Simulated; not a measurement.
Theory: DFT PBE, scalar-relativistic, plane waves, PAW, and for the lanthanide a 4f-in-core norm-conserving potential. Settings: cutoff 690 eV, Γ-centred meshes spaced at most about 0.3 Å⁻¹, and about 0.25 Å⁻¹ or finer for metals (2π included), Gaussian smearing. No spin polarisation.

Each guess is relaxed in cell and atoms at zero pressure, on a coarse mesh first where it starts far from rest and then on a converged one. The steps can't lower the symmetry of the start, but it can rise. Energies are static (0 K, no zero-point motion).

Two unrelaxed guesses for Tm₂CdC₂:

Guess 1.

```yaml
crystal:
  lattice:
    - [4.18399, 0.00000, 0.00000]
    - [-2.09200, 3.62344, 0.00000]
    - [0.00000, 0.00000, 7.27902]
  atoms:
    - { symbol: Tm, position: [0.66667, 0.33333, 0.22640] }
    - { symbol: Tm, position: [0.66667, 0.33333, 0.77360] }
    - { symbol: Cd, position: [0.00000, 0.00000, 0.50000] }
    - { symbol: C, position: [0.00000, 0.00000, 0.00000] }
    - { symbol: C, position: [0.33333, 0.66667, 0.50000] }
```

Guess 2.

```yaml
crystal:
  lattice:
    - [4.93324, 0.00000, 0.00000]
    - [-2.46662, 4.27231, 0.00000]
    - [0.00000, 0.00000, 4.73204]
  atoms:
    - { symbol: Tm, position: [0.33333, 0.66667, 0.00000] }
    - { symbol: Tm, position: [0.66667, 0.33333, 0.00000] }
    - { symbol: Cd, position: [0.00000, 0.00000, 0.50000] }
    - { symbol: C, position: [0.33333, 0.66667, 0.50000] }
    - { symbol: C, position: [0.66667, 0.33333, 0.50000] }
```

Question: Do they relax into the same structure? If not, which is lower?

Answer: No. Guess 1 ends lower, by 1.21 eV/atom. Guess 1: P-6m2 at 22.1 Å³/atom → P-6m2 at 16.8 Å³/atom; Guess 2: P6/mmm at 19.9 Å³/atom → P6/mmm at 20.6 Å³/atom. Counting C atoms around Cd and Tm (those within 1.25 times the shortest such distance or 1.15 times the sum of covalent radii, 1.27 where that leaves under three; a plus sign parts nearer from farther groups; the shortest distance is added where it exceeds 1.18 times the sum of covalent radii), the end of guess 1 has Tm 3+3, Cd 3 and the end of guess 2 has Tm 2, Cd 6 from 3.0 Å. End of guess 1. Conventional cell: a = 3.714 Å, c = 7.044 Å. Tm is surrounded by 3 C at 2.57 Å, 1 Tm at 2.83 Å, 3 C at 3.01 Å and 3 Cd at 3.01 Å; Cd is surrounded by 3 C at 2.14 Å and 6 Tm at 3.01 Å; around C on its first site lie 6 Tm at 2.57 Å; 1 more site not described. End of guess 2. Conventional cell: a = 5.112 Å, c = 4.560 Å. Tm has 2 C at 2.28 Å; Cd is surrounded by 6 C at 2.95 Å; C is surrounded by 2 Tm at 2.28 Å, 3 C at 2.95 Å and 3 Cd at 2.95 Å.

Ends held by symmetry can be saddle points. Neither end is the lowest form computed: that has space group P-3m1 (No. 164) and lies 199 meV/atom below the better end. Even the lowest of the cells shown lies +0.37 eV/atom against the elements. Some structure types and database cells were kept out of the candidates from the start, so a known form may be missing.

The lanthanide is trivalent by construction, without f bands, f moments or other valences. The reference runs of the other elements, and any phases without the lanthanide, used 420 eV, which shifts energies against them by under 10 meV/atom. The lanthanide's reference is the lowest of its hcp, dhcp and fcc cells.
